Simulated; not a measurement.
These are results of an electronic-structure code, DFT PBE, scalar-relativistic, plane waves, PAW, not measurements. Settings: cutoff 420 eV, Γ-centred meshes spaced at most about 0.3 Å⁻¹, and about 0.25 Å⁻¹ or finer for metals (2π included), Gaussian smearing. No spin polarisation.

Temperature and zero-point effects are left out.

Question: Order these relaxed structures of LiBe2 by energy, lowest first, with the energy over the lowest of them.
A.

```xyz
3
Lattice="-2.1834 2.1834 2.0943 2.1834 -2.1834 2.0943 2.1834 2.1834 -2.0943" Properties=species:S:1:pos:R:3 pbc="T T T"
Li    0.0000    0.0000    0.0000
Be    0.0000    2.1834    1.0471
Be    2.1834    0.0000    1.0471
```

B.

```xyz
6
Lattice="0.0000 3.1218 3.1218 3.1218 0.0000 3.1218 3.1218 3.1218 0.0000" Properties=species:S:1:pos:R:3 pbc="T T T"
Li    0.0000    0.0000    0.0000
Li    1.5609    1.5609    1.5609
Be    3.9023    3.9023    3.9023
Be    3.9023    2.3414    2.3414
Be    2.3414    2.3414    3.9023
Be    2.3414    3.9023    2.3414
```

C.

```xyz
3
Lattice="3.8557 0.0000 0.0000 -1.9278 3.3391 0.0000 0.0000 0.0000 2.1875" Properties=species:S:1:pos:R:3 pbc="T T T"
Li    1.9278    1.1130    1.0938
Be    0.0000    0.0000    0.0000
Be    0.0000    2.2261    1.0938
```

Answer: B (0 meV/atom), C (49 meV/atom), A (708 meV/atom). Forms: B cubic Laves (C15) type, Fd-3m; C P-6m2; A I4/mmm. Counting all near atoms (those within 1.25 times the shortest distance at each site; a plus sign parts nearer from farther groups; a slash parts the counts of unlike sites): B has Li 16, Be 6+6; C has Li 5+6, Be 5+6/2+12; A has Li 8, Be 2+4. All come from invented guesses. Even the lowest of the cells shown lies +0.10 eV/atom against the elements.

Cells relaxed within their symmetry can be saddle points. Some candidate types were left out of the draw beforehand, so a known form may be missing.
